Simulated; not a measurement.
# SmH3: stable or not

The cell was found from a structure generator's guess, not taken from experiment.

Method: DFT PBE, scalar-relativistic, plane waves, PAW, and for the lanthanide a 4f-in-core norm-conserving potential. Plane waves to 690 eV, an 8×8×8 mesh through Γ for the 8-atom cell and 0.01 eV Gaussian smearing; no spin polarisation.

```
Sm H
1.0
     4.24232    0.00000    0.00000
     0.00000    4.24232    0.00000
     0.00000    0.00000    4.24232
Sm H
2 6
Cartesian
  0.0000 0.0000 0.0000
  2.1212 2.1212 2.1212
  1.0606 2.1212 0.0000
  3.1817 2.1212 0.0000
  0.0000 1.0606 2.1212
  0.0000 3.1817 2.1212
  2.1212 0.0000 1.0606
  2.1212 0.0000 3.1817
```

Formation energies are uncorrected and refer to the elements' standard structures at the same level (H₂ as a molecule).

Question: These tests were run: energy against the elements; random kick, then relaxation without symmetry; phonons on a 2×2×2 q mesh. What do they show?

Answer:

```csv
test,result
energy against the elements,−0.531 eV/atom
"random kick, then relaxation without symmetry",returns
phonons on a 2×2×2 q mesh,no imaginary mode on the mesh
```

It fails none of these tests. Other phases of the system weren't compared here, so this isn't yet thermodynamic stability.

With hydrogen, zero-point motion can shift formation energies by some tens of meV/atom. The kick test ran on a coarse mesh. The run for the phonons used an 8×8×8 k mesh.

The lanthanide is trivalent by construction, without f bands, f moments or other valences. The reference runs of the other elements, and any phases without the lanthanide, used 420 eV, which shifts energies against them by under 10 meV/atom. The lanthanide's reference is the lowest of its hcp, dhcp and fcc cells.

Wall times, where recorded: PBE single point (8 atoms), 3.6 s; PBE cell relaxation (2 runs, 8 atoms), 16 to 49 s each; PBE phonon run, 18 min. They ran on one thread of Intel Xeon at 2.7 GHz. Launch command: `dft run input.yaml --threads 1 --pin off --max-ram 2560MiB --backend cpu --events-out ev --progress --plain --runs-dir out`. This isn't a like-for-like benchmark. The hosts were shared with other jobs. The program was a development build.
